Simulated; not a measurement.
Below is a relaxed structure of ScAl₃N₄. The cell was found from a structure generator's guess, not taken from experiment.

The calculation used an electronic-structure code, DFT PBE, scalar-relativistic, plane waves, PAW. Cutoff 420 eV, Γ-centred mesh, Gaussian smearing, no spin polarisation.

```
Sc Al N
1.0
    -2.12676    2.12676    4.12908
     2.12676   -2.12676    4.12908
     2.12676    2.12676   -4.12908
Sc Al N
1 3 4
Cartesian
  0.0000 0.0000 4.1291
  0.0000 2.1268 2.0645
  2.1268 0.0000 2.0645
  0.0000 0.0000 0.0000
  0.0000 2.1268 0.0000
  2.1268 0.0000 0.0000
  0.0000 0.0000 1.9617
  0.0000 0.0000 6.2964
```

Energies over the elements count from the elements' standard structures at the same level (N₂ as a molecule), with no fitted energy shifts.

(1) Find its symmetry and describe it.

(2) How far does it lie from the elements in energy?

(3) Is it a metal?

Answers

(1) I4/mmm (No. 139), with Sc and Al ordered on rock salt sites. Conventional cell: a = 4.254 Å, c = 8.258 Å. Sc is surrounded by 6 N at 2.13–2.17 Å and 12 Al at 2.96–3.01 Å; Al on a site of symmetry -4m2 has 6 N at 2.06–2.13 Å, 4 Sc at 2.96 Å and 8 Al at 2.96–3.01 Å; Al on a site of symmetry 4/mmm is surrounded by 2 N at 1.96 Å, 4 N at 2.13 Å, 8 Al at 2.96 Å and 4 Sc at 3.01 Å; N on a site of symmetry mmm is surrounded by 4 Al at 2.06–2.13 Å and 2 Sc at 2.13 Å; 1 more site not described.

(2) −1.253 eV/atom.

(3) No, the gap on the 10×10×10 mesh is 1.96 eV.

The last run used a 10×10×10 mesh for its 8-atom cell and Gaussian smearing of 0.02 eV. Kohn–Sham gaps at this level usually fall short of measured ones. A structure relaxed within its symmetry needn't be a true minimum. Another cell of ScAl3N4 relaxed alike, in P3m1, lies 114 meV/atom lower, so this cell isn't the stable form at this level.

Wall times with 8 atoms in the input, where recorded: PBE single point, 5.4 s; PBE cell relaxation (3 runs), 33 to 68 s each. They ran on one thread of Arm Neoverse V1. Launch command: `dft run input.yaml --threads 1 --pin off --max-ram 2560MiB --backend cpu --events-out ev --progress --plain --runs-dir out`. The times give a sense of scale, and aren't a controlled comparison. The hosts were shared, and the program was a development build.
